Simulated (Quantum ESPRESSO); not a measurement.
**CaO (Lime): zone-centre phonons**

Aim: the zone-centre modes of CaO (Lime).

Main program and level: Quantum ESPRESSO 7.5; DFT LDA, scalar-relativistic, plane waves, PseudoDojo norm-conserving pseudopotentials.

### Step 1. The starting structure

It takes space group Fm-3m (No. 225, cubic). Conventional cell: a = 4.813 Å, b = 4.813 Å, c = 4.813 Å, α = 90.00°, β = 90.00°, γ = 90.00°. Nearest to Ca lie 6 O at 2.41 Å. Nearest to O lie 6 Ca at 2.41 Å. Farther neighbours and most contacts between anions are not listed.

Coordinates:

```cif
data_structure
_symmetry_space_group_name_H-M 'Fm-3m'
_symmetry_Int_Tables_number 225
_cell_length_a 4.8130
_cell_length_b 4.8130
_cell_length_c 4.8130
_cell_angle_alpha 90.000
_cell_angle_beta 90.000
_cell_angle_gamma 90.000
_cell_volume 111.49
loop_
_atom_site_label
_atom_site_type_symbol
_atom_site_symmetry_multiplicity
_atom_site_Wyckoff_symbol
_atom_site_fract_x
_atom_site_fract_y
_atom_site_fract_z
_atom_site_occupancy
Ca1 Ca 4 a 0.00000 0.00000 0.00000 1
O1 O 4 b 0.00000 0.50000 0.00000 1
```

### Step 2. A first look

A cheap run with smearing and empty bands tells whether the crystal has a gap, which decides between fixed occupations and smearing later on.

Input file probe.in:

```
&CONTROL
  calculation = 'scf'
  prefix      = 'x'
  outdir      = './tmp'
  pseudo_dir  = './pseudo'
  tprnfor     = .true.
  tstress     = .true.
  verbosity   = 'high'
/
&SYSTEM
  ibrav       = 0
  nat         = 2
  ntyp        = 2
  ecutwfc     = 92.0
  occupations = 'smearing'
  smearing    = 'gaussian'
  degauss     = 0.01
/
&ELECTRONS
  conv_thr         = 1.0d-07
  mixing_beta      = 0.7
  electron_maxstep = 100
/
ATOMIC_SPECIES
 Ca     40.0780  Ca.upf
 O      15.9990  O.upf
CELL_PARAMETERS angstrom
    -2.406500000    0.000000000    2.406500000
     0.000000000    2.406500000    2.406500000
    -2.406500000    2.406500000    0.000000000
ATOMIC_POSITIONS crystal
 Ca     0.000000000   0.000000000   0.000000000
 O      0.500000000   0.500000000   0.500000000
K_POINTS automatic
 6 6 6 0 0 0
```

Run with:

```sh
$ OMP_NUM_THREADS=1 mpirun -n 4 pw.x -nk 4 -in probe.in > probe.out
```

The log of the run:

```text
[banners, grids, parts of the stress and lines that vanish by symmetry left out]
Program PWSCF v.7.5
     Message from routine setup:
     using ibrav=0 with symmetry is DISCOURAGED, use correct ibrav instead
[...]
kinetic-energy cutoff     =      92.0000  Ry
     charge density cutoff     =     368.0000  Ry
     scf convergence threshold =      1.0E-07
[...]
Exchange-correlation= SLA  PW   NOGX NOGC
                           (   1   4   0   0   0   0   0)
[...]
48 Sym. Ops., with inversion, found
[...]
(     0          1          0      )
                  (     0          0          1      )
[...]
(  0.0000000  1.0000000  0.0000000 )
                  ( -0.0000000 -0.0000000  1.0000000 )
[...]
(     1          0         -1      )
                  (     0          0         -1      )
[...]
( -0.0000000 -1.0000000 -0.0000000 )
[...]
(     0          1         -1      )
                  (     0          1          0      )
[...]
( -1.0000000  0.0000000  0.0000000 )
                  (  0.0000000  1.0000000 -0.0000000 )
[...]
number of k points=    16  Gaussian smearing, width (Ry)=  0.0100
[...]
End of self-consistent calculation
[...]
the Fermi energy is     9.4062 ev
!    total energy              =    -110.66385572 Ry
[...]
convergence has been achieved in   8 iterations
[...]
atom    1 type  1   force =     0.00000000    0.00000000   -0.00000000
     atom    2 type  2   force =     0.00000000    0.00000000   -0.00000000
[...]
Total force =     0.000000     Total SCF correction =     0.000000
[...]
total   stress  (Ry/bohr**3)                   (kbar)     P=      -75.97
[...]
XML data file, charge density, pseudopotentials, collected wavefunctions

   JOB DONE.
```

It took 3.7 s on 4 MPI ranks of Intel Xeon Platinum 8488C (Sapphire Rapids), shared host; 14 s of CPU time.

This step gave:

- volume per atom: 13.94 Å³
- pressure: -7.597 GPa
- gap on the k-mesh: 3.494 eV

A gap of 3.5 eV opens on this mesh, so the crystal is taken as an insulator; the start stands at -7.6 GPa.

### Step 3. Relaxing the cell and atoms

The relaxation runs at a cutoff a fifth above that of the response, since stress converges more slowly with the basis than frequencies do. Forces and stress are brought to rest with tight thresholds.

Input file relax.in:

```
&CONTROL
  calculation   = 'vc-relax'
  prefix        = 'x'
  outdir        = './tmp'
  pseudo_dir    = './pseudo'
  tprnfor       = .true.
  tstress       = .true.
  forc_conv_thr = 2.0d-05
  etot_conv_thr = 1.0d-07
  nstep         = 40
/
&SYSTEM
  ibrav       = 0
  nat         = 2
  ntyp        = 2
  ecutwfc     = 110
  occupations = 'fixed'
  nbnd        = 10
/
&ELECTRONS
  conv_thr         = 1.0d-11
  mixing_beta      = 0.7
  electron_maxstep = 100
/
&IONS
/
&CELL
  press_conv_thr = 0.2
/
ATOMIC_SPECIES
 Ca     40.0780  Ca.upf
 O      15.9990  O.upf
CELL_PARAMETERS angstrom
    -2.406500000    0.000000000    2.406500000
     0.000000000    2.406500000    2.406500000
    -2.406500000    2.406500000    0.000000000
ATOMIC_POSITIONS crystal
 Ca     0.000000000   0.000000000   0.000000000
 O      0.500000000   0.500000000   0.500000000
K_POINTS automatic
 8 8 8 0 0 0
```

Run with:

```sh
$ OMP_NUM_THREADS=1 mpirun -n 4 pw.x -nk 4 -in relax.in > relax.out
```

The log of the run:

```text
[banners, grids, parts of the stress and lines that vanish by symmetry left out]
[banner, memory and clock lines left out]
Program PWSCF v.7.5

[...]
kinetic-energy cutoff     =     110.0000  Ry
     charge density cutoff     =     440.0000  Ry
     scf convergence threshold =      1.0E-11
[...]
energy convergence thresh.=      1.0E-07
     force convergence thresh. =      2.0E-05
     press convergence thresh. =      2.0E-01
     Exchange-correlation= SLA  PW   NOGX NOGC
                           (   1   4   0   0   0   0   0)
[...]
48 Sym. Ops., with inversion, found
[...]
number of k points=    29
[...]
End of self-consistent calculation
[...]
highest occupied, lowest unoccupied level (ev):     7.3371   10.8304
!    total energy              =    -110.66387400 Ry
[...]
convergence has been achieved in  14 iterations
[...]
atom    1 type  1   force =     0.00000000    0.00000000    0.00000000
     atom    2 type  2   force =     0.00000000    0.00000000    0.00000000
     Total force =     0.000000     Total SCF correction =     0.000000
[...]
total   stress  (Ry/bohr**3)                   (kbar)     P=      -76.21
[...]
number of bfgs steps    =   0
[...]
CELL_PARAMETERS (angstrom)
[...]
ATOMIC_POSITIONS (crystal)
Ca               0.0000000000        0.0000000000        0.0000000000
O                0.5000000000        0.5000000000        0.5000000000
[...]
New effective cutoffs (rho, wfc):  450.65  112.87
[...]
End of self-consistent calculation
[...]
highest occupied, lowest unoccupied level (ev):     7.7794   11.2535
!    total energy              =    -110.66665519 Ry
[...]
convergence has been achieved in   8 iterations
[...]
atom    1 type  1   force =    -0.00000000   -0.00000000    0.00000000
     atom    2 type  2   force =     0.00000000    0.00000000    0.00000000
     Total force =     0.000000     Total SCF correction =     0.000000
[...]
total   stress  (Ry/bohr**3)                   (kbar)     P=      -35.73
[...]
number of bfgs steps    =   1
[...]
CELL_PARAMETERS (angstrom)
[...]
ATOMIC_POSITIONS (crystal)
Ca               0.0000000000        0.0000000000       -0.0000000000
O                0.5000000000        0.5000000000        0.5000000000
[...]
New effective cutoffs (rho, wfc):  460.76  115.40
[...]
End of self-consistent calculation
[...]
highest occupied, lowest unoccupied level (ev):     8.1711   11.6227
!    total energy              =    -110.66730089 Ry
[...]
convergence has been achieved in  15 iterations
[...]
atom    1 type  1   force =    -0.00000000   -0.00000000   -0.00000000
     atom    2 type  2   force =     0.00000000    0.00000000    0.00000000
     Total force =     0.000000     Total SCF correction =     0.000000
[...]
total   stress  (Ry/bohr**3)                   (kbar)     P=        4.88
[...]
number of bfgs steps    =   2
[...]
CELL_PARAMETERS (angstrom)
[...]
ATOMIC_POSITIONS (crystal)
[...]
New effective cutoffs (rho, wfc):  459.55  115.10
[...]
End of self-consistent calculation
[...]
highest occupied, lowest unoccupied level (ev):     8.1239   11.5785
!    total energy              =    -110.66731174 Ry
[...]
convergence has been achieved in  10 iterations
[...]
atom    1 type  1   force =     0.00000000   -0.00000000    0.00000000
     atom    2 type  2   force =     0.00000000    0.00000000   -0.00000000
     Total force =     0.000000     Total SCF correction =     0.000000
[...]
total   stress  (Ry/bohr**3)                   (kbar)     P=       -0.25
[...]
number of bfgs steps    =   3
[...]
CELL_PARAMETERS (angstrom)
[...]
ATOMIC_POSITIONS (crystal)
[...]
New effective cutoffs (rho, wfc):  459.61  115.11
[...]
End of self-consistent calculation
[...]
highest occupied, lowest unoccupied level (ev):     8.1262   11.5806
!    total energy              =    -110.66731177 Ry
[...]
convergence has been achieved in   5 iterations
[...]
atom    1 type  1   force =     0.00000000   -0.00000000    0.00000000
     atom    2 type  2   force =    -0.00000000    0.00000000   -0.00000000
     Total force =     0.000000     Total SCF correction =     0.000000
[...]
total   stress  (Ry/bohr**3)                   (kbar)     P=       -0.00
[...]
bfgs converged in   5 scf cycles and   4 bfgs steps
[...]
End of BFGS Geometry Optimization
     Final enthalpy           =    -110.6673117697 Ry
     File ./tmp/x.bfgs deleted, as requested
[...]
CELL_PARAMETERS (angstrom)
[...]
ATOMIC_POSITIONS (crystal)
Ca               0.0000000000        0.0000000000       -0.0000000000
O                0.5000000000        0.5000000000        0.5000000000
[...]
Final scf calculation at the relaxed structure.
[...]
kinetic-energy cutoff     =     110.0000  Ry
     charge density cutoff     =     440.0000  Ry
     scf convergence threshold =      1.0E-13
[...]
press convergence thresh. =      2.0E-01
     Exchange-correlation= SLA  PW   NOGX NOGC
                           (   1   4   0   0   0   0   0)
[...]
48 Sym. Ops., with inversion, found
[...]
number of k points=    29
[...]
c_bands:  1 eigenvalues not converged
     c_bands:  1 eigenvalues not converged
     c_bands:  1 eigenvalues not converged
     c_bands:  1 eigenvalues not converged
[...]
End of self-consistent calculation
[...]
highest occupied, lowest unoccupied level (ev):     8.1262   11.5806
!    total energy              =    -110.66731038 Ry
[...]
convergence has been achieved in  13 iterations
[...]
atom    1 type  1   force =    -0.00000000   -0.00000000    0.00000000
     atom    2 type  2   force =     0.00000000    0.00000000    0.00000000
     Total force =     0.000000     Total SCF correction =     0.000000
[...]
total   stress  (Ry/bohr**3)                   (kbar)     P=        0.00
[...]
XML data file, charge density, pseudopotentials, collected wavefunctions
```

Wall time 37 s (4 MPI ranks).

The steps of the relaxation:

| step | energy less that of the first step (eV) | largest force (eV/Å) | pressure (GPa) | volume (Å³) |
| --- | --- | --- | --- | --- |
| 1 | 0.0000 | 0.0000 | -7.62 | 27.87 |
| 2 | -0.0378 | 0.0000 | -3.57 | 26.80 |
| 3 | -0.0466 | 0.0000 | 0.49 | 25.93 |
| 4 | -0.0468 | 0.0000 | -0.03 | 26.03 |
| 5 | -0.0468 | 0.0000 | 0.00 | 26.02 |
| 6 | -0.0468 | 0.0000 | 0.00 | 26.02 |

```
conventional cell, symmetrised  before  after  change
                         a (Å)   4.813  4.704  -2.3 %
                         b (Å)   4.813  4.704  -2.3 %
                         c (Å)   4.813  4.704  -2.3 %
              volume (Å³/atom)   13.94  13.01  -6.6 %
```

The relaxed structure:

```cif
data_structure
_symmetry_space_group_name_H-M 'P 1'
_symmetry_Int_Tables_number 1
_cell_length_a 3.3263
_cell_length_b 3.3263
_cell_length_c 3.3263
_cell_angle_alpha 60.000
_cell_angle_beta 60.000
_cell_angle_gamma 60.000
_cell_volume 26.02
loop_
_atom_site_label
_atom_site_type_symbol
_atom_site_fract_x
_atom_site_fract_y
_atom_site_fract_z
_atom_site_occupancy
Ca1 Ca 0.00000 0.00000 0.00000 1
O2 O 0.50000 0.50000 0.50000 1
```

The last row of the table of steps is pw.x's closing run on a basis chosen anew for the final cell, so its energy can jump.

Numbers from this step:

| Property | Result |
| --- | --- |
| volume per atom | 13.01 Å³ |
| pressure | 0 GPa |
| gap on the k-mesh | 3.454 eV |

The volume changes by -6.6 % from the cell with which this run began.

### Step 4. Ground state

Perturbation theory inherits every error of the wavefunctions, so the threshold is set near the limit of the arithmetic. With a gap, occupations are fixed, which also allows the response to an electric field.

Input file scf.in:

```
&CONTROL
  calculation = 'scf'
  prefix      = 'x'
  outdir      = './tmp'
  pseudo_dir  = './pseudo'
  tprnfor     = .true.
  tstress     = .true.
/
&SYSTEM
  ibrav       = 0
  nat         = 2
  ntyp        = 2
  ecutwfc     = 92.0
  occupations = 'fixed'
  nbnd        = 10
/
&ELECTRONS
  conv_thr         = 1.0d-12
  mixing_beta      = 0.7
  electron_maxstep = 100
/
ATOMIC_SPECIES
 Ca     40.0780  Ca.upf
 O      15.9990  O.upf
CELL_PARAMETERS angstrom
    -2.352063273    0.000000000    2.352063273
     0.000000000    2.352063273    2.352063273
    -2.352063273    2.352063273    0.000000000
ATOMIC_POSITIONS crystal
 Ca     0.000000000   0.000000000   0.000000000
 O      0.500000000   0.500000000   0.500000000
K_POINTS automatic
 8 8 8 0 0 0
```

Run with:

```sh
$ OMP_NUM_THREADS=1 mpirun -n 4 pw.x -nk 4 -in scf.in > scf.out
```

The log of the run:

```text
[banners, grids, parts of the stress and lines that vanish by symmetry left out]
[banner, memory and clock lines left out]
Program PWSCF v.7.5

[...]
kinetic-energy cutoff     =      92.0000  Ry
     charge density cutoff     =     368.0000  Ry
     scf convergence threshold =      1.0E-12
[...]
Exchange-correlation= SLA  PW   NOGX NOGC
                           (   1   4   0   0   0   0   0)
[...]
48 Sym. Ops., with inversion, found
[...]
number of k points=    29
[...]
End of self-consistent calculation
[...]
highest occupied, lowest unoccupied level (ev):     8.1262   11.5807
!    total energy              =    -110.66730265 Ry
[...]
convergence has been achieved in  16 iterations
[...]
atom    1 type  1   force =    -0.00000000   -0.00000000   -0.00000000
     atom    2 type  2   force =    -0.00000000    0.00000000   -0.00000000
     Total force =     0.000000     Total SCF correction =     0.000000
[...]
total   stress  (Ry/bohr**3)                   (kbar)     P=       -0.01
[...]
XML data file, charge density, pseudopotentials, collected wavefunctions
```

Run time: 6.3 s. Hardware: 4 MPI ranks; 24 s of CPU time.

Numbers from this step:

| Property | Result |
| --- | --- |
| pressure | -0.001 GPa |

The cell stands at -0.001 GPa, close enough for phonons.

(Continued in part 2 of 4.)

[Host names and launcher messages were left out of these logs when they were recorded.]

[Logs are printed without paths, hosts, clocks, repeated set-up lines and the standing remarks that a program may print on its own settings, such as how far it seeks lower states.]

[Hosts, paths, dates, database ids (printed as entryN), source tags and the programs' standing remarks are cut or masked in the printed files.]
